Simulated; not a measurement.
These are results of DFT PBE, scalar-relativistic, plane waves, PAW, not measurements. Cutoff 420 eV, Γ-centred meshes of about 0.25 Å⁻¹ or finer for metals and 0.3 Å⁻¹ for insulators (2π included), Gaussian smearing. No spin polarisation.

Temperature and zero-point effects are left out.

Two relaxed structures of Ga3As4Se:

A.

```xyz
8
Lattice="4.0299 0.0000 0.0000 -2.0150 3.4900 0.0000 0.0000 0.0000 14.5663" Properties=species:S:1:pos:R:3 pbc="T T T"
Ga    0.0000    2.3267    1.0607
Ga    2.0150    1.1633    4.3838
Ga    0.0000    0.0000    7.7174
As    0.0000    2.3267    3.5316
As    2.0150    1.1633    6.8700
As    0.0000    0.0000   10.2369
As    0.0000    2.3267   11.2825
Se    0.0000    0.0000    0.0432
```

B.

```xyz
8
Lattice="3.9477 2.2792 3.8107 -3.9477 2.2792 3.8107 0.0000 -4.5584 3.8107" Properties=species:S:1:pos:R:3 pbc="T T T"
Ga    1.8282    1.0555    7.6627
Ga    0.0000   -2.1110    7.6627
Ga   -1.8282    1.0555    7.6627
As   -2.0358   -1.1753    6.4402
As    0.0000    2.3507    6.4402
As    0.0000    0.0000   11.4133
As    2.0358   -1.1753    6.4402
Se    0.0000    0.0000    3.4379
```

**Question.** Which form is favoured at zero pressure, and by what margin per atom?

**Answer.** A is lower, by 57 meV/atom. A has space group P3m1 (No. 156), 25.6 Å³/atom and no gap on its mesh; B has space group R3m (No. 160), 25.7 Å³/atom and no gap. A holds As–As nets (shortest 2.55 Å); B holds As–As units of three or more atoms (shortest 2.50 Å). In A, around Ga on its first site lie 1 As at 2.47 Å and 3 Se at 2.54 Å; As on its first site has 4 Ga at 2.47–2.48 Å; Se has 3 Ga at 2.54 Å; 5 more sites not described. In B, Ga has 1 Se at 2.48 Å and 3 As at 2.55–2.59 Å; As on a site of symmetry m is surrounded by 1 As at 2.50 Å and 3 Ga at 2.55–2.59 Å; Se has 3 Ga at 2.48 Å; 1 more site not described. Both come from trial cells of a structure search.

Weakly bound directions are ill-defined at this level, which has no dispersion term (P3m1), and this can change margins and order among such cells. In P3m1, R3m an odd number of electrons in the primitive cell allows no gap without spin; a larger cell or a magnetic state could open one. A has imaginary phonons (to 34i cm⁻¹ on its k mesh, which matters in a metal), so it may be a saddle point. A kick in its own cell came back all the same. Other cells relaxed within their symmetry can be saddle points.

Wall-clock times, where recorded: PBE cell relaxation (2 runs, 8 atoms), 5.1 to 12 min each on one thread; PBE phonon run, 53 min on 3 threads. They ran on Intel Xeon at 2.5 GHz (Skylake/Cascade Lake). Launch command of the longest: `dft run input.yaml --threads 3 --pin off --max-ram 7680MiB --backend cpu --events-out ev --progress --plain --runs-dir out`. Each time covers all that its run computed. The hosts were shared with other jobs. The program was a development build.
